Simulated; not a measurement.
The elements of this relaxed trial crystal are hidden behind letters.

```
lattice vectors (Å)
   4.2286    0.0000    0.0000
  -2.1143    3.6621    0.0000
   0.0000    0.0000   13.7839
fractional positions
X 0.3333 0.6667 0.9994
Z 0.6667 0.3333 0.2490
Z 0.6667 0.3333 0.7519
Z 0.3333 0.6667 0.5001
Q 0.6667 0.3333 0.4376
Q 0.6667 0.3333 0.9405
Q 0.3333 0.6667 0.1866
Q 0.3333 0.6667 0.6889
```

The calculation used DFT PBE, scalar-relativistic, plane waves, PAW. Settings of the last relaxation (8-atom cell): 420 eV, 12×12×4 k points, Gaussian smearing of 0.10 eV, no spin polarisation.

| Property | Result |
| --- | --- |
| Space group | P3m1 (No. 156) |
| Conventional cell | a = 4.229 Å, c = 13.784 Å |
| Volume per atom | 26.68 Å³ |
| Density | 6.55 g/cm³ |
| Formation energy | −0.28 eV/atom |
| Gap on the 12×12×4 mesh of the 8-atom cell | 0 eV (the bands meet within 0.015 eV) |

Energies are uncorrected and count from the elements' standard states at the same level.

Question: X is a d-block element of period 5, Z is a d-block element of period 6 and Q is a p-block element of period 3. Which elements are they?

Answer: X = Cd, Z = Hg, Q = S, so the formula is CdHg3S4. Density times volume gives a mean mass of 6.55 × 26.68/1.6605 = 105.2 u per atom, and this set has 105.3 u. Around Cd lie 4 S at 2.57–2.58 Å; Hg on its first site is surrounded by 4 S at 2.59–2.60 Å; S on its first site has 4 Hg at 2.59–2.60 Å; 5 more sites not described. Other sets within the hints have nearly the same mass, so mass alone doesn't settle it; this one was computed.

These runs have no spin–orbit coupling, which can matter for Hg. A structure relaxed within its symmetry needn't be a true minimum.

Wall-clock times with 8 atoms in the input, where recorded: PBE single point, 23 s; PBE cell relaxation (2 runs), 2 to 7.5 min each. They ran on one thread of Intel Xeon at 2.5 GHz (Skylake/Cascade Lake). Launch command: `dft run input.yaml --threads 1 --pin off --max-ram 2560MiB --backend cpu --events-out ev --progress --plain --runs-dir out`. This isn't a like-for-like benchmark. The hosts were shared, and the program was a development build.
